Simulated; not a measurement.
**Relaxing manganese (A15)**

Level of theory: DFT, BLYP, plane waves (420 eV) with PAW, scalar-relativistic. (PAW data from PBE, frozen cores regenerated.)

k-point mesh 6×6×6, Fermi-Dirac smearing 0.05 eV, starting moments 3.00 ×8 μB. Cell and atoms relax.

Starting structure:

```yaml
crystal:
  lattice:
    - [4.5467736727, 0.0, 0.0]
    - [0.0, 4.5467736727, 0.0]
    - [0.0, 0.0, 4.5467736727]
  atoms:
    - { symbol: Mn, position: [0.0, 0.0, 0.0], spin: 3.0 }
    - { symbol: Mn, position: [0.5, 0.5, 0.5], spin: 3.0 }
    - { symbol: Mn, position: [0.25, 0.0, 0.5], spin: 3.0 }
    - { symbol: Mn, position: [0.75, 0.0, 0.5], spin: 3.0 }
    - { symbol: Mn, position: [0.5, 0.25, 0.0], spin: 3.0 }
    - { symbol: Mn, position: [0.5, 0.75, 0.0], spin: 3.0 }
    - { symbol: Mn, position: [0.0, 0.5, 0.25], spin: 3.0 }
    - { symbol: Mn, position: [0.0, 0.5, 0.75], spin: 3.0 }
hamiltonian:
  xc: blyp
  pseudopotentials:
    kind: paw
    paw:
      Mn: "pseudopotentials/Mn.paw"
basis:
  ecutwfc: 420
  fft_grid_basis: typed
kpoints:
  mp_grid: { grid: [6, 6, 6], shift: [0, 0, 0] }
magnetization:
  spin_polarized: true
scf:
  occupations: { method: fermi_dirac, width: 0.05 }
relax:
  max_steps: 60
  f_tol: 0.01
  cell: {}
```

Question: The pressure at the start is -7.1 GPa. By how much does the volume change?

Answer: From 11.75 to 11.18 Å³ per atom, -4.8 %. The final cell has a = 4.472 Å.

Question: How much energy does the relaxation gain?

Answer: 16.6 meV per atom.

Path of the relaxation (the plane waves are chosen anew near the end, which can shift the energy a little):

```csv
step,E − E(final) (meV/atom),V (Å³/atom),P (GPa),max force (eV/Å)
0,16.63,11.750,-7.05,0.000
1,7.95,11.464,-2.59,0.000
2,0.94,11.304,-2.64,0.000
3,-0.06,11.209,-0.62,0.000
4,-0.12,11.182,-0.01,0.000
5,0.00,11.182,-0.04,0.000
```

Question: Which magnetic state does it end in?

Answer: ferromagnetic, net 0.10 μB per atom; moments -0.19 ×2, -0.06 ×6 μB.

Time and hardware: the BLYP relaxation behind this (8 atoms in its input) needed 75 s of wall time on 4 threads of Arm Neoverse V2, with a peak memory of 0.65 GiB. Command: `dft run input.yaml --threads 4 --pin off --max-ram 8192MiB --backend cpu --events-out ev --progress --plain --runs-dir out`. The host was shared, so the time is rough. The program was a development build.
